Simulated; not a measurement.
# CaO (Fm-3m): cell relaxations under several functionals in Python

Aim: cell relaxations under several functionals, for CaO (Fm-3m), run from a script.

All numbers are computed with the Python package of the program. The levels of theory stand in the script.

## (1) The system

It takes space group Fm-3m (No. 225, cubic). Conventional cell: a = 4.813 Å, b = 4.813 Å, c = 4.813 Å, α = 90.00°, β = 90.00°, γ = 90.00°. Around Ca (site symmetry m-3m) lie 6 O at 2.41 Å. Around O (site symmetry m-3m) lie 6 Ca at 2.41 Å.

The script holds or builds the structure itself.

## (2) Script

cao_lattice.py

```python
import warnings

import dft as az
import numpy as np

def edges_and_angles(cell):
    cell = np.asarray(cell)
    a, b, c = np.linalg.norm(cell, axis=1)
    cosines = cell[1] @ cell[2] / (b * c), cell[0] @ cell[2] / (a * c), cell[0] @ cell[1] / (a * b)
    return (a, b, c, *np.degrees(np.arccos(cosines)))

warnings.simplefilter("ignore", az.DeckWarning)

vectors = np.array([
    [0.0, 2.4065, 2.4065],
    [2.4065, 0.0, 2.4065],
    [2.4065, 2.4065, 0.0],
])
structure = (
    az.Lattice.of(vectors)
    .atom("Ca", (0.0, 0.0, 0.0))
    .atom("O", (0.5, 0.5, 0.5))
)

model = (
    structure.calculation()
    .basis(420)
    .kpoints(mesh=(7, 7, 7))
    .occupations("cold", width=0.05)
    .relax(cell=True, max_steps=60)
)

levels = [("pbesol", "none"), ("pbe", "d4"), ("r2scan", "none")]
print("level            a       b       c    alpha   beta  gamma  V/atom  steps")
for name, dispersion in levels:
    seen = []
    run = model.functional(name, dispersion=dispersion).session().plan()
    out = run.execute(on_event=lambda e: seen.append(e) if e["event"] == "relax_step" else None)
    cell = out.lattice.cell_ang
    label = name if dispersion == "none" else f"{name}+{dispersion}"
    print("{:13s} {:7.4f} {:7.4f} {:7.4f} {:6.2f} {:6.2f} {:6.2f}".format(label, *edges_and_angles(cell)), f"{abs(np.linalg.det(cell)) / len(out.lattice.sites):7.3f} {len(seen):5d}")
```

## (3) What the engine is handed

The package turns the script's settings into the engine's input (first run):

```yaml
crystal:
  lattice:
    - [0.0, 2.4065, 2.4065]
    - [2.4065, 0.0, 2.4065]
    - [2.4065, 2.4065, 0.0]
  atoms:
    - { symbol: Ca, position: [0.0, 0.0, 0.0] }
    - { symbol: O, position: [0.5, 0.5, 0.5] }
basis:
  ecutwfc: 420.0
kpoints:
  mp_grid:
    grid: [7, 7, 7]
hamiltonian:
  xc: pbesol
  dispersion: none
scf:
  occupations:
    method: cold
    width: 0.05
relax:
  max_steps: 60
  cell: {}
```

## (4) Running it

Launch:

```sh
$ python cao_lattice.py
```

**Question.** Rank the levels of theory by the volume of the relaxed cell.

**Answer**, as computed:

| quantity | value |
| --- | --- |
| runs compared | 3 |
| CaO (run 1): relaxed volume, space group | 13.54 Å³/atom, Fm-3m |
| CaO (run 2): relaxed volume, space group | 13.83 Å³/atom, Fm-3m |
| CaO (run 3): relaxed volume, space group | 13.78 Å³/atom, Fm-3m |

Run 3 has a cutoff under the recommended one, so what rests on it isn't a property of the system. From smallest to largest: PBEsol (13.54 Å³ an atom, -2.8 % against the start), r2SCAN (13.78 Å³ an atom, -1.1 % against the start) and PBE+D4 (13.83 Å³ an atom, -0.8 % against the start). The spread is 2.1 % in volume. In run 1, the volume shrank by 2.8 % over 3 moves, and the space group stayed Fm-3m. Reading the output:
- The cutoff lies under the one recommended for these potentials in some of the runs.
- Forces vanish by symmetry, so the ions can't move, and the end may be a saddle.
- Edges and angles that the script prints are those of the cell as typed, here a primitive one. Against the measured lattice constant a of CaO, 4.8105 Å (a printed reference work, textbook), the calculated 4.767 Å is off by -0.9 %. That is the cell relaxed with PBEsol with none. The calculation is for a static lattice.

**Sources of the measured values.**

A printed reference work, textbook reports, for a bulk crystal of CaO: lattice constant a 4.8105 Å.

Time and hardware: 4 timed runs behind this (inputs of 2 atoms) took 1.8 to 6.7 s of wall time each, on one thread of Intel Xeon 6975P-C (Granite Rapids). The hosts were shared with other jobs. The program was a development build.
